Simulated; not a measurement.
GaN, h-MgO type at its r2SCAN geometry, run at 4 levels of theory. The cell comes from a prototype generator: it can be a known phase or a hypothetical one. No magnetic order is allowed.

The r2SCAN input:
```yaml
crystal:
  lattice:
    - [3.3000348257, 0.0, 0.0]
    - [-1.6500174128, 2.8579139924, 0.0]
    - [0.0, 0.0, 4.7558746756]
  atoms:
    - { symbol: Ga, position: [0.3333333333, 0.6666666667, 0.25] }
    - { symbol: Ga, position: [0.6666666667, 0.3333333333, 0.75] }
    - { symbol: "N", position: [0.6666666667, 0.3333333333, 0.25] }
    - { symbol: "N", position: [0.3333333333, 0.6666666667, 0.75] }
kpoints:
  mp_grid: { grid: [12, 12, 6] }
  band_path:
    path:
      - [0.0, 0.0, 0.0]
      - [0.5, 0.0, 0.0]
      - [0.3333333333, 0.3333333333, 0.0]
      - [0.0, 0.0, 0.5]
      - [0.5, 0.0, 0.5]
      - [0.3333333333, 0.3333333333, 0.5]
    npoints: 1
hamiltonian:
  xc: r2scan
scf:
  occupations: { method: fixed }
  n_extra_bands: 5
output:
  forces: true
  stress: true
  eigenvalues: true
```

Main results, then, where recorded, the levels near the gap in eV from the Fermi energy (columns number the bands from 0), one row a point of the path (Γ, M, K, A, L, H):
```
Crystal: 4 atoms, lattice volume = 44.854 Å³
Symmetry: 24 space group operations
Space group: P63/mmc (ITA 194)
```
```
Basis set: ecut = 500 eV, 1145 PW (Γ)
k-points: 76 of 864
SCF 1 converged in 7 iterations: F = -8351.779291 eV  dr2 = 3.49e-8
Free energy (F): -8351.779291 eV
Fermi energy:    10.324115 eV
--- Stress (GPa, compression-positive) ---
        0.001239       0.000000       0.000000
        0.000000       0.001239       0.000000
        0.000000       0.000000      -0.016282
  P = ⅓ Tr σ = -0.0046 GPa (-0.046 kbar)
```
```tsv
band_15	band_16	band_17	band_18	band_19	band_20
-0.939	-0.939	0.000	1.867	2.576	8.944
-4.062	-2.208	-1.980	3.802	5.580	7.170
-3.812	-2.935	-2.935	7.064	7.425	7.425
-1.529	-1.529	-1.529	4.058	4.058	8.604
-3.215	-1.219	-1.219	4.817	4.817	6.948
-5.302	-0.603	-0.603	6.176	6.176	8.132
```

With r2SCAN the gap is 1.87 eV and direct, at Γ.

Question: In the first input these blocks are replaced (the band path and keys that only write files left aside):
```yaml
kpoints:
  mp_grid: { grid: [6, 6, 4] }
hamiltonian:
  xc: hse06
scf:
  occupations: { method: fixed }
  n_extra_bands: 10
magnetization:
  noncollinear: true
  spin_orbit: true
output:
  eigenvalues: true
```
What comes out?

Answer:
```
Basis set: ecut = 420 eV, 915 PW (Γ)
k-points: 21 of 144
SCF 1 stopped early in 6 iterations: F = -8335.030159 eV  dr2 = 7.31e-5
Exchange kernel: α = 0.2500, screened, ω = 0.2079 Å⁻¹, Wigner–Seitz truncation, v(0) = 1044.3479 eV·Å³, q-mesh 6×6×4
SCF 2 stopped early in 6 iterations: F = -8334.630116 eV  dr2 = 1.79e-5
hybrid outer 1: dexx = +1.932e-2 eV, tail = 1.04e-4 eV
SCF 3 converged in 3 iterations: F = -8334.629497 eV  dr2 = 3.76e-8
hybrid outer 2: dexx = +2.064e-6 eV, tail = 1.12e-7 eV, Δε = 3.17e-3 eV
Free energy (F): -8334.629497 eV
Fermi energy:    9.810577 eV
```
```tsv
band_30	band_31	band_32	band_33	band_34	band_35	band_36	band_37	band_38	band_39	band_40	band_41
-0.999	-0.999	-0.989	-0.989	0.000	0.000	2.666	2.666	3.451	3.451	9.672	9.672
-4.294	-4.294	-2.296	-2.296	-2.133	-2.133	4.576	4.576	6.475	6.475	7.880	7.880
-3.975	-3.975	-3.156	-3.156	-3.148	-3.148	7.673	7.673	8.439	8.439	8.451	8.451
-1.641	-1.641	-1.618	-1.618	-1.618	-1.618	4.955	4.955	4.955	4.955	9.432	9.432
-3.367	-3.367	-1.292	-1.292	-1.292	-1.292	5.549	5.549	5.549	5.549	7.754	7.754
-5.530	-5.530	-0.654	-0.654	-0.647	-0.647	6.883	6.883	6.886	6.886	8.907	8.907
```
With HSE06+SOC the gap is 2.67 eV and direct, at Γ.

Question: Another run on the same cell gave
```
Basis set: ecut = 420 eV, 915 PW (Γ)
k-points: 21 of 144
SCF 1 stopped early in 3 iterations: F = -8334.864713 eV  dr2 = 9.22e-5
SCF 2 stopped early in 6 iterations: F = -8335.553026 eV  dr2 = 1.93e-6
hybrid outer 1: dexx = +6.222e-3 eV, tail = 1.83e-5 eV
SCF 3 converged in 4 iterations: F = -8335.552885 eV  dr2 = 5.70e-10
hybrid outer 2: dexx = +3.131e-7 eV, tail = 8.11e-9 eV, Δε = 2.70e-3 eV
Free energy (F): -8335.552885 eV
Fermi energy:    9.882936 eV
--- Stress (GPa, compression-positive) ---
        2.278907       0.000000       0.000000
        0.000000       2.278907       0.000000
        0.000000       0.000000       1.603361
  P = ⅓ Tr σ = 2.0537 GPa (20.537 kbar)
```
```tsv
band_15	band_16	band_17	band_18	band_19	band_20
-0.971	-0.971	0.000	2.609	3.346	9.666
-4.212	-2.258	-2.087	4.534	6.370	7.862
-3.906	-3.076	-3.076	7.715	8.260	8.260
-1.590	-1.590	-1.590	4.865	4.865	9.312
-3.301	-1.258	-1.258	5.525	5.525	7.649
-5.456	-0.625	-0.625	6.816	6.816	8.869
```
Which level of theory and mesh gave it?

Answer: It is DDH-PBE0, judged by the exchange loop and the size of the gap (a near hybrid could fit too), on 6×6×4; the blocks that differ from the first input, but for the band path:
```yaml
crystal:
  host: atoms
kpoints:
  mp_grid: { grid: [6, 6, 4] }
hamiltonian:
  xc:
    exchange: pbe
    correlation: pbe
    exx: { coeff: inverse_dielectric }
```
With DDH-PBE0 the gap is 2.61 eV and direct, at Γ. The mean pressure at these positions is +2.1 GPa, compression counted positive. (The program warns that its thresholds are loose for a hybrid's stress.)

Question: In the first input these blocks are replaced (the band path and keys that only write files left aside):
```yaml
kpoints:
  mp_grid: { grid: [6, 6, 4] }
hamiltonian:
  xc: pbe0
```
What comes out?

Answer:
```
Basis set: ecut = 420 eV, 915 PW (Γ)
k-points: 21 of 144
SCF 1 stopped early in 3 iterations: F = -8334.867198 eV  dr2 = 9.17e-5
SCF 2 stopped early in 6 iterations: F = -8336.045133 eV  dr2 = 1.45e-5
hybrid outer 1: dexx = +2.489e-2 eV, tail = 8.48e-5 eV
SCF 3 converged in 4 iterations: F = -8336.044552 eV  dr2 = 3.78e-9
hybrid outer 2: dexx = +1.406e-6 eV, tail = 4.42e-8 eV, Δε = 3.93e-3 eV
Free energy (F): -8336.044552 eV
Fermi energy:    9.437166 eV
--- Stress (GPa, compression-positive) ---
       -0.487577       0.000000       0.000000
        0.000000      -0.487577       0.000000
        0.000000       0.000000      -0.288270
  P = ⅓ Tr σ = -0.4211 GPa (-4.211 kbar)
```
```tsv
band_15	band_16	band_17	band_18	band_19	band_20
-0.995	-0.995	0.000	3.351	4.165	10.505
-4.327	-2.309	-2.166	5.298	7.217	8.620
-4.007	-3.188	-3.188	8.402	9.207	9.207
-1.638	-1.638	-1.638	5.685	5.685	10.198
-3.388	-1.301	-1.301	6.275	6.275	8.494
-5.605	-0.654	-0.654	7.619	7.619	9.669
```
With PBE0 the gap is 3.35 eV and direct, at Γ. The mean stress, -0.4 GPa, is small, and the program warns that its thresholds are loose for a hybrid's stress.

The hybrids run on coarser meshes, which limits their stresses and small splittings of levels.

Totals of different functionals, or with and without spin-orbit coupling, can't be compared.

Only the levels marked +SOC include spin-orbit coupling.

The meshes of the hybrids are coarse, so their gaps aren't converged to the digits shown.

Run times: 8 timed runs behind this (inputs of 4 atoms) took 5.9 s to 9.4 min of wall time each (median 80 s), on 2 threads of Arm Neoverse N1. Among them: PBE band structure, 5.9 s; r2SCAN single point, 11 s; r2SCAN relaxation, 46 s; PBE relaxation, 50 s; PBE0 single point, 1.8 min. Launch command: `dft run input.yaml --threads 2 --pin off --max-ram 2211MiB --backend cpu --events-out ev --progress --plain --runs-dir out`. The times give a sense of scale, and aren't a controlled comparison. The machines were shared, so the times are rough. The program was a development build.
